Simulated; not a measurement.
The calculation used DFT PBE, scalar-relativistic, plane waves, PAW. All cells share a 420 eV cutoff and Γ-centred k meshes spaced at most about 0.3 Å⁻¹ (about 0.25 or finer for metals, 2π included). No spin polarisation.

The zero of energy is the elements' standard structures at the same level (N₂ as a molecule); no fitted shifts are applied.

Temperature and zero-point effects are left out. Larger cells and other orderings weren't all tried, so the list isn't exhaustive.

A search for Be3N gave 4 distinct relaxed structures. Coordination counts Be atoms around N (those within 1.25 times the shortest such distance or 1.15 times the sum of covalent radii; a plus sign parts nearer from farther groups; a slash parts the counts of unlike sites). Cells relaxed within their symmetry can be saddle points.

Question: Which structure of Be3N came out lowest?

Answer: The one with space group Cm (No. 8), reached from: random cell without symmetry. It has a = 9.567 Å, b = 2.885 Å, c = 5.013 Å, β = 100.1°, 8.5 Å³/atom, no gap on the mesh. Be on its first site has 1 N at 1.64 Å; Be on its second site is surrounded by 1 N at 1.63 Å; Be on its third site has 1 N at 1.62 Å; N on its first site has 5 Be at 1.64–1.67 Å; 4 more sites not described. Its energy over the elements is −0.43 eV/atom. A negative formation energy is needed for stability but isn't enough: competing phases decide. An observed structure of this formula, if there is one, may be missing.

```cif
data_structure
_symmetry_space_group_name_H-M 'Cm'
_symmetry_Int_Tables_number 8
_cell_length_a 9.5666
_cell_length_b 2.8850
_cell_length_c 5.0134
_cell_angle_alpha 90.000
_cell_angle_beta 100.064
_cell_angle_gamma 90.000
_cell_volume 136.24
loop_
_atom_site_label
_atom_site_type_symbol
_atom_site_symmetry_multiplicity
_atom_site_Wyckoff_symbol
_atom_site_fract_x
_atom_site_fract_y
_atom_site_fract_z
_atom_site_occupancy
Be1 Be 2 a 0.02507 0.00000 0.24220 1
Be2 Be 2 a 0.37279 0.50000 0.84472 1
Be3 Be 2 a 0.03005 0.50000 0.79008 1
Be4 Be 2 a 0.18567 0.50000 0.48322 1
Be5 Be 2 a 0.37355 0.00000 0.40956 1
Be6 Be 2 a 0.20167 0.00000 0.99092 1
N1 N 2 a 0.19893 0.00000 0.32188 1
N2 N 2 a 0.20111 0.50000 0.82243 1
```

Question: How much higher is the P6_3/mmc structure with 8.7 Å³/atom and coordination N 2 (reached from: Na3As type (P6_3/mmc))?

Answer: 0.99 eV/atom. It has no gap on its mesh.

Question: How much higher is the Pmmm structure with 9.8 Å³/atom and coordination N 2+4/6 (reached from: 6-connected net, bridging atoms on its edges)?

Answer: 0.60 eV/atom. It has no gap on its mesh.

Some candidate types were left out of the draw beforehand, so a known form may be missing.
